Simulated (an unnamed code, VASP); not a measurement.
# Cross-check of SnO2 (rutile SnO2, size series) between VASP and the unnamed code, part 3 of 3

Aim: how closely do two programs agree when they are given the same cell, functional and k mesh? The cell is taken from a series of runs on this material, whose earlier steps may have relaxed, scaled, displaced or heated it; both programs get it as it stands.

VASP 6.6.1 and the unnamed code.

So far. Step 5 (VASP: single point, PBE, pair 2): The run ends at a pressure of 11.33 GPa, with forces up to 0.27 eV/Å.

**8. The unnamed code: single point, PBE, pair 3**

Level of this step: the unnamed code beside VASP: Kohn-Sham DFT, plane waves, PBE (unnamed code).

With cell and atoms fixed, the geometry can't cause a difference; cores, projectors, grids and the points listed under the comparison can. This pair takes another cell of the material, with 96 atoms against 72 for the pair before.

The cell is taken from a series of runs on this material, whose earlier steps may have relaxed, scaled, displaced or heated it; both programs get it as it stands.

File input.yaml:

```yaml
crystal:
  lattice:
    - [9.474, 0.0, 0.0]
    - [0.0, 9.474, 0.0]
    - [0.0, 0.0, 12.744]
  atoms:
    - { symbol: Sn, position: [0.0, 0.0, 0.0] }
    - { symbol: Sn, position: [0.25, 0.25, 0.125] }
    - { symbol: O, position: [0.1535, 0.1535, 0.0] }
    - { symbol: O, position: [0.3465, 0.3465, 0.0] }
    - { symbol: O, position: [0.0965, 0.4035, 0.125] }
    - { symbol: O, position: [0.4035, 0.0965, 0.125] }
    - { symbol: Sn, position: [0.0, 0.0, 0.25] }
    - { symbol: Sn, position: [0.25, 0.25, 0.375] }
    - { symbol: O, position: [0.1535, 0.1535, 0.25] }
    - { symbol: O, position: [0.3465, 0.3465, 0.25] }
    - { symbol: O, position: [0.0965, 0.4035, 0.375] }
    - { symbol: O, position: [0.4035, 0.0965, 0.375] }
    - { symbol: Sn, position: [0.0, 0.0, 0.5] }
    - { symbol: Sn, position: [0.25, 0.25, 0.625] }
    - { symbol: O, position: [0.1535, 0.1535, 0.5] }
    - { symbol: O, position: [0.3465, 0.3465, 0.5] }
    - { symbol: O, position: [0.0965, 0.4035, 0.625] }
    - { symbol: O, position: [0.4035, 0.0965, 0.625] }
    - { symbol: Sn, position: [0.0, 0.0, 0.75] }
    - { symbol: Sn, position: [0.25, 0.25, 0.875] }
    - { symbol: O, position: [0.1535, 0.1535, 0.75] }
    - { symbol: O, position: [0.3465, 0.3465, 0.75] }
    - { symbol: O, position: [0.0965, 0.4035, 0.875] }
    - { symbol: O, position: [0.4035, 0.0965, 0.875] }
    - { symbol: Sn, position: [0.0, 0.5, 0.0] }
    - { symbol: Sn, position: [0.25, 0.75, 0.125] }
    - { symbol: O, position: [0.1535, 0.6535, 0.0] }
    - { symbol: O, position: [0.3465, 0.8465, 0.0] }
    - { symbol: O, position: [0.0965, 0.9035, 0.125] }
    - { symbol: O, position: [0.4035, 0.5965, 0.125] }
[... 60 atom lines left out ...]
    - { symbol: Sn, position: [0.5, 0.5, 0.75] }
    - { symbol: Sn, position: [0.75, 0.75, 0.875] }
    - { symbol: O, position: [0.6535, 0.6535, 0.75] }
    - { symbol: O, position: [0.8465, 0.8465, 0.75] }
    - { symbol: O, position: [0.5965, 0.9035, 0.875] }
    - { symbol: O, position: [0.9035, 0.5965, 0.875] }
kpoints:
  mp_grid: { grid: [1, 1, 1] }
hamiltonian:
  xc: pbe
scf:
  occupations: { method: fixed }
output:
  forces: true
  stress: true
  populations: true
  dos:
    method: { smearing: { sigma: 0.08 } }
    de: 0.1
    projected: { site_lists: { O: [O], Sn: [Sn] } }
  eigenvalues: true
  write_density: true
  write_potential: true
  volumetric_format: npy
```

Run with:

```
dft run input.yaml --threads 8 --pin off --max-ram 15872MiB --backend cpu --events-out ev --progress --plain --runs-dir out
```

Numbers of over 12 decimals in the logs are rounded to 6 here.

The log of the run:

```text
[...]
Crystal: 96 atoms, lattice volume = 1143.859 Å³
Basis set: ecut = 420 eV, 22419 PW (Γ), exchange–correlation on 128×128×180 points (8 copies of the dense FFT grid, shifted against one another)
Bands: 512, of which v1, the nominal top of the filled ones, is band 416 counted from 1 (415 counted from 0)
Symmetry: 256 space group operations
[...]
k-points: 1
[...]
--- Löwdin populations: 96 sites ---
  site symbol       q [e]
     0     Sn     12.2427
     1     Sn     12.2427
     2      O      6.8123
     3      O      6.8123
     4      O      6.8123
     5      O      6.8123
     6     Sn     12.2427
     7     Sn     12.2427
[...]
92      O      6.8123
    93      O      6.8123
    94      O      6.8123
    95      O      6.8123
  spilling = 0.005106 (of n_electrons = 832.000000)
[key lines of the parts left out:]
SCF converged after 7 iterations
Free energy (F): -229084.812720 eV
Fermi energy:    9.545763 eV
P = ⅓ Tr σ = 10.9555 GPa (109.555 kbar)
```

Elapsed: 15 s, on 8 threads of Arm Neoverse V1, shared host.

**9. VASP: single point, PBE, pair 3**

The same cell, functional and mesh now go to VASP, with its own data sets.

File INCAR:

```
SYSTEM = SnO2
PREC = Accurate
ENCUT = 600
EDIFF = 1E-06
NELM = 120
ISMEAR = 0
SIGMA = 0.01
LREAL = Auto
ALGO = Normal
GGA = PE
NBANDS = 488
LORBIT = 11
LWAVE = .FALSE.
LCHARG = .FALSE.
ISIF = 2
LASPH = .TRUE.
GGA_COMPAT = .FALSE.
EFERMI = MIDGAP
NCORE = 2
```

File POSCAR:

```
SnO2
1.0
    9.4740000000      0.0000000000      0.0000000000
    0.0000000000      9.4740000000      0.0000000000
    0.0000000000      0.0000000000     12.7440000000
Sn O
32 64
Direct
    0.0000000000      0.0000000000      0.0000000000
    0.2500000000      0.2500000000      0.1250000000
    0.0000000000      0.0000000000      0.2500000000
    0.2500000000      0.2500000000      0.3750000000
    0.0000000000      0.0000000000      0.5000000000
    0.2500000000      0.2500000000      0.6250000000
    0.0000000000      0.0000000000      0.7500000000
    0.2500000000      0.2500000000      0.8750000000
    0.0000000000      0.5000000000      0.0000000000
    0.2500000000      0.7500000000      0.1250000000
    0.0000000000      0.5000000000      0.2500000000
    0.2500000000      0.7500000000      0.3750000000
    0.0000000000      0.5000000000      0.5000000000
    0.2500000000      0.7500000000      0.6250000000
    0.0000000000      0.5000000000      0.7500000000
    0.2500000000      0.7500000000      0.8750000000
    0.5000000000      0.0000000000      0.0000000000
    0.7500000000      0.2500000000      0.1250000000
    0.5000000000      0.0000000000      0.2500000000
    0.7500000000      0.2500000000      0.3750000000
    0.5000000000      0.0000000000      0.5000000000
    0.7500000000      0.2500000000      0.6250000000
    0.5000000000      0.0000000000      0.7500000000
    0.7500000000      0.2500000000      0.8750000000
    0.5000000000      0.5000000000      0.0000000000
    0.7500000000      0.7500000000      0.1250000000
    0.5000000000      0.5000000000      0.2500000000
    0.7500000000      0.7500000000      0.3750000000
    0.5000000000      0.5000000000      0.5000000000
    0.7500000000      0.7500000000      0.6250000000
[... 60 atom lines left out ...]
    0.5965000000      0.9035000000      0.6250000000
    0.9035000000      0.5965000000      0.6250000000
    0.6535000000      0.6535000000      0.7500000000
    0.8465000000      0.8465000000      0.7500000000
    0.5965000000      0.9035000000      0.8750000000
    0.9035000000      0.5965000000      0.8750000000
```

File KPOINTS:

```
Automatic mesh
0
Gamma
1 1 1
0 0 0
```

The projector-augmented-wave data sets are Sn_d and O (PBE family, release 64).

Run with:

```
mpirun -np 8 vasp_gam
```

The log of the run:

```text
[banner, memory and clock lines left out]
running    8 mpi-ranks, on    1 nodes
[...]
LDA part: xc-table for (Slater+PW92), standard interpolation
 POSCAR, INCAR and KPOINTS ok, starting setup
[...]
entering main loop
       N       E                     dE             d eps       ncg     rms          rms(c)
DAV:   1     0.265864723178E+05    0.26586E+05   -0.33919E+05  1016   0.341E+03
DAV:   2     0.666464046198E+04   -0.19922E+05   -0.19066E+05   976   0.105E+03
DAV:   3     0.411804866905E+03   -0.62528E+04   -0.58168E+04  1080   0.414E+02
DAV:   4    -0.629150303336E+03   -0.10410E+04   -0.10083E+04  1120   0.177E+02
[...]
DAV:  15    -0.594238697488E+03    0.12481E-05   -0.15731E-06   672   0.546E-03    0.333E-03
DAV:  16    -0.594238698758E+03   -0.12705E-05   -0.19832E-06   632   0.263E-03    0.704E-04
DAV:  17    -0.594238699322E+03   -0.56441E-06   -0.33859E-07   584   0.156E-03
   1 F= -.59423870E+03 E0= -.59423870E+03  d E =0.000000E+00
```

Parts of OUTCAR (step 9):

```text
  FREE ENERGIE OF THE ION-ELECTRON SYSTEM (eV)
  ---------------------------------------------------
  free  energy   TOTEN  =      -594.2386993224 eV

  energy  without entropy=     -594.2386993224  energy(sigma->0) =     -594.23869932
```

The run ends at a pressure of 11.38 GPa, with forces up to 0.26 eV/Å.

**10. Comparison**

Both answers:

```tsv
quantity	unnamed code	VASP	difference
pressure (GPa)	10.96	11.38	-0.43
gap on the k mesh (eV)	1.279	1.270	+0.009
```

Forces on 7 of the 96 atoms, those with the largest forces and the largest differences (eV/Å; atoms numbered as in POSCAR):

```tsv
atom	unnamed code x, y, z	VASP x, y, z
O58	0.169, 0.169, 0.000	0.183, 0.183, 0.000
O59	0.169, -0.169, 0.000	0.183, -0.183, 0.000
O60	-0.169, 0.169, 0.000	-0.183, 0.183, 0.000
O61	-0.169, -0.169, 0.000	-0.183, -0.183, 0.000
O62	0.169, 0.169, 0.000	0.183, 0.183, 0.000
O63	0.169, -0.169, 0.000	0.183, -0.183, 0.000
O64	-0.169, 0.169, 0.000	-0.183, 0.183, 0.000
```

The forces differ by 9.8 meV/Å r.m.s., which is 8.0 % of the r.m.s. force of 0.122 eV/Å (both taken over all components). A gap on the mesh is an upper bound, since the band edges may lie between its points.

**11. What came out**

```json
{
 "r.m.s. force difference (single point, PBE, pair 1)": "9.8 meV/Å",
 "r.m.s. force difference (single point, PBE, pair 2)": "8.8 meV/Å",
 "r.m.s. force difference (single point, PBE, pair 3)": "9.8 meV/Å"
}
```

What this shows: The r.m.s. force difference is 9.8 meV/Å (single point, PBE, pair 1), within the 12 meV/Å picked in this series as the mark of a large difference. Such differences can come from data sets, numerical settings and the points named under the comparisons, not from the functional's error against experiment.

[Lines on the potential files, build, host, timing and source positions are cut from VASP's logs without a mark.]

[Logs are printed without paths, hosts, clocks, repeated set-up lines and the standing remarks that a program may print on its own settings, such as how far it seeks lower states.]

[Hosts, paths, dates, database ids (printed as entryN), source tags and the programs' standing remarks are cut or masked in the printed files.]

[VASP runs that did not converge can be left out without a line of their own.]
